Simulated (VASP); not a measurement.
Runs of VASP 6.6.1 on Ge48PH19. The cell holds a slab with vacuum, 68 atoms: a = 11.316 Å, b = 11.316 Å, c = 23.742 Å, α = 90.00°, β = 90.00°, γ = 90.00°. The cell was built by a generator and needn't be a form met in nature.

| level | potentials or basis | gap on the mesh (eV) | largest force (eV/Å) |
| --- | --- | --- | --- |
| rev-vdW-DF2 | VASP PAW PBE potentials, release 64 (Ge_d, H, P) | 0.39 | (a) |
| optB86b-vdW | VASP PAW PBE potentials, release 64 (Ge_d, H, P) | 0.41 | 0.23 |
| LDA | VASP PAW LDA potentials, release 64 (Ge_d, H, P) | (b) | 0.49 |
| PBEsol | VASP PAW PBE potentials, release 64 (Ge_d, H, P) | 0.40 | 0.29 |
| RPBE+D3(BJ) | VASP PAW PBE potentials, release 64 (Ge_d, H, P) | 0.47 | (c) |
| RPBE | VASP PAW PBE potentials, release 64 (Ge_d, H, P) | 0.47 | 0.36 |

Alike in all rows: task single point; no spin polarisation; cell as given; k mesh 1 × 1 × 1; cutoff (eV) 400; smearing gaussian 0.05 eV.

Fill in the values left out.

(a) 0.24; (b) 0.37; (c) 0.50.

Caveats: the PAW data sets were made with another functional, which shifts forces and pressure a little (some runs).

A k mesh can miss the band edges, and the runs leave out spin-orbit coupling on Ge.

Runs at the PBE level aren't shown here.

Wall time of the runs with 68 atoms in the input: LDA single point, 2.5 min; PBEsol single point, 2.6 min; RPBE single point, 2.9 min; RPBE+D3(BJ) single point, 2.9 min; rev-vdW-DF2 single point, 6.7 min; optB86b-vdW single point, 7.5 min. They ran on 8 MPI ranks of AMD EPYC 9R45 (Zen 5). Each time covers all that its run computed. The hosts were shared with other jobs.
